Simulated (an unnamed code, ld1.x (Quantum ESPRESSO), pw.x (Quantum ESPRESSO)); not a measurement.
From atom to crystal: PAW potential for rubidium (Rb)

ld1.x (Quantum ESPRESSO) 7.5 input, shortened:

```
&input
   title='Rb', zed=37., rel=1, dft='PBE', iswitch=3,
   config='[Kr] 4d-2 5s1 5p0'
 /
 &inputp
   pseudotype=3, lpaw=.true., tm=.true., lloc=-1, rcloc=2.90,
   nlcc=.true., new_core_ps=.true., rcore=2.45,
   which_augfun='BESSEL', rmatch_augfun=3.00
 /
6
4S  1  0   2.00   0.00  2.70  3.05  0.0
5S  2  0   1.00   0.00  2.70  3.05  0.0
4P  2  1   6.00   0.00  3.30  3.55  0.0
5P  3  1   0.00   0.00  3.30  3.55  0.0
4D  3  2  -2.00   0.40  2.75  3.70  0.0
4D  3  2  -2.00   0.75  2.75  3.70  0.0
 &test
   configts(1)='4s2 4p6 5s1 5p0'
 /
```

Atomic tests: configuration tests: test run stopped at test 4 of 5 (negative rho); lowest eigenvalue of the overlap operator: -2.12 (s channel); it is negative, so in a basis up to 400 Ry S is not positive definite.

Crystal test: sc Rb in pw.x 7.5, no spin, 8³ k-points, Fermi–Dirac smearing 0.01 Ry, cutoffs 40/320 Ry. The lattice is a test structure that the element need not adopt, and mesh and smearing are coarse.

pw.x input:

```
&control
  calculation='scf', prefix='x', pseudo_dir='./', outdir='./tmp', tstress=.true., disk_io='none'
/
&system
  ibrav=0, nat=1, ntyp=1, ecutwfc=40, ecutrho=320, nbnd=12,
  occupations='smearing', smearing='fd', degauss=0.01
/
&electrons
  conv_thr=1e-09, mixing_beta=0.4, electron_maxstep=70
/
ATOMIC_SPECIES
Rb 1.0 Rb.UPF
CELL_PARAMETERS angstrom
  4.63383992 0.00000000 0.00000000
  0.00000000 4.63383992 0.00000000
  0.00000000 0.00000000 4.63383992
ATOMIC_POSITIONS crystal
Rb 0.0000 0.0000 0.0000
K_POINTS automatic
8 8 8 0 0 0
```

```bash
pw.x < Rb.scf.in > Rb.scf.out
```

How does the run end?

Failed (cdiaghg: S matrix not positive definite). The atomic test gives a lowest overlap eigenvalue of -2.12 in the s channel. The ghost test of this file was not conclusive. Its overlap operator is not positive definite. Atomic configuration tests: test run stopped at test 4 of 5 (negative rho). The log shows:

```
Message from routine setup:
     using ibrav=0 with symmetry is DISCOURAGED, use correct ibrav instead
     lattice parameter (alat)  =       8.7567  a.u.
     unit-cell volume          =     671.4593 (a.u.)^3
     number of electrons       =         9.00
     number of Kohn-Sham states=           12
     kinetic-energy cutoff     =      40.0000  Ry
     charge density cutoff     =     320.0000  Ry
     scf convergence threshold =      1.0E-09
     Exchange-correlation= SLA  PW   PBX  PBC
     number of k points=    35  Fermi-Dirac smearing, width (Ry)=  0.0100
     Error in routine cdiaghg (19):
     S matrix not positive definite
```
